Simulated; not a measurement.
Level of theory: DFT PBE, scalar-relativistic, plane waves, PAW. Settings: cutoff 420 eV, Γ-centred meshes spaced at most about 0.3 Å⁻¹, and about 0.25 Å⁻¹ or finer for metals (2π included), Gaussian smearing. Spin is collinear.

These are static total energies at zero pressure.

Question: Which of these relaxed structures of YbAg2F2 is the lowest in energy?
1.
(opposed moments near 0.4 μB)
Space group P4mm (No. 99). a = 4.000 Å, b = 4.000 Å, c = 6.280 Å, α = 90.00°, β = 90.00°, γ = 90.00°
| atom | site | symmetry | x | y | z |
| --- | --- | --- | --- | --- | --- |
| Yb | 1b | 4mm | 0.5000 | 0.5000 | 0.5696 |
| Ag | 2c | 2mm. | 0.5000 | 0.0000 | 0.1513 |
| F | 2c | 2mm. | 0.5000 | 0.0000 | 0.7042 |

2.
(parallel moments up to 0.2 μB)
Space group P-4m2 (No. 115). a = 3.982 Å, b = 3.982 Å, c = 7.236 Å, α = 90.00°, β = 90.00°, γ = 90.00°
```tsv
atom	site	symmetry	x	y	z
Yb	1d	-4m2	0.0000	0.0000	0.5000
Ag	2g	2mm.	0.0000	0.5000	0.9965
F	2g	2mm.	0.0000	0.5000	0.3865
```

Answer: 1. The other, cell 2, lies 40 meV/atom higher. Counting F atoms around Ag and Yb (those within 1.25 times the shortest such distance or 1.15 times the sum of covalent radii, 1.27 where that leaves under three; a plus sign parts nearer from farther groups; the shortest distance is added where it exceeds 1.18 times the sum of covalent radii): cell 1 has Yb 4, Ag 1+1 from 2.8 Å; cell 2 has Yb 4, Ag 1 from 2.8 Å. Both come from invented guesses.

The 4f shell of Yb is treated without a Hubbard U. The magnetic state reached may not be the lowest. Cells relaxed within their symmetry can be saddle points. Some structure types and database cells were kept out of the candidates from the start, so a known form may be missing.
